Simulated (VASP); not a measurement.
From an unnamed-code input to VASP: HgS (zincblende)

Unnamed-code input

```yaml
crystal:
  lattice:
    - [0.0, 2.6763649079, 2.6763649079]
    - [2.6763649079, 0.0, 2.6763649079]
    - [2.6763649079, 2.6763649079, 0.0]
  atoms:
    - { symbol: Hg, position: [0.0, 0.0, 0.0] }
    - { symbol: S, position: [0.25, 0.25, 0.25] }
kpoints:
  mp_grid: { grid: [8, 8, 8] }
hamiltonian:
  xc: pbe
scf:
  occupations: { method: fermi_dirac, width: 0.02 }
relax:
  f_tol: 0.005
  cell: {}
```

**Question.** Write VASP inputs for this cell and level of theory.

**Answer.** 

INCAR

```
NELM = 120
GGA = PE
ISMEAR = -1
LREAL = .FALSE.
IBRION = 2
PREC = Accurate
LCHARG = .FALSE.
ENCUT = 600
NSW = 40
EDIFF = 1E-7
LWAVE = .FALSE.
SIGMA = 0.02
NBANDS = 16
EDIFFG = -5E-3
ISIF = 3
LASPH = .TRUE.
```

KPOINTS

```
KPOINTS created by Atomic Simulation Environment
0
Gamma
8 8 8
0 0 0
```

POSCAR

```
Hg S
 1.0000000000000000
     0.0000000000000000    2.6763649079000000    2.6763649079000000
     2.6763649079000000    0.0000000000000000    2.6763649079000000
     2.6763649079000000    2.6763649079000000    0.0000000000000000
 Hg  S
   1   1
Cartesian
  0.0000000000000000  0.0000000000000000  0.0000000000000000
  1.3381824539500000  1.3381824539500000  1.3381824539500000
```

VASP ran with the recommended PBE PAW datasets (18 valence electrons in the cell). Other inputs would serve too.

```
                                           unnamed                   VASP
relaxed cell vector lengths  4.237, 4.237, 4.237 Å  4.244, 4.244, 4.244 Å
        relaxed cell volume               53.77 Å³               54.04 Å³
```

Each program uses its own PAW datasets. VASP's cell holds 18 valence electrons and the unnamed code's 26.

The PBE relaxation behind this (2 atoms in its input) took 13 s of wall time on one MPI rank of Intel Xeon 6975P-C. Command: `mpirun -np 1 vasp_std`. The host was shared, so the time is rough.
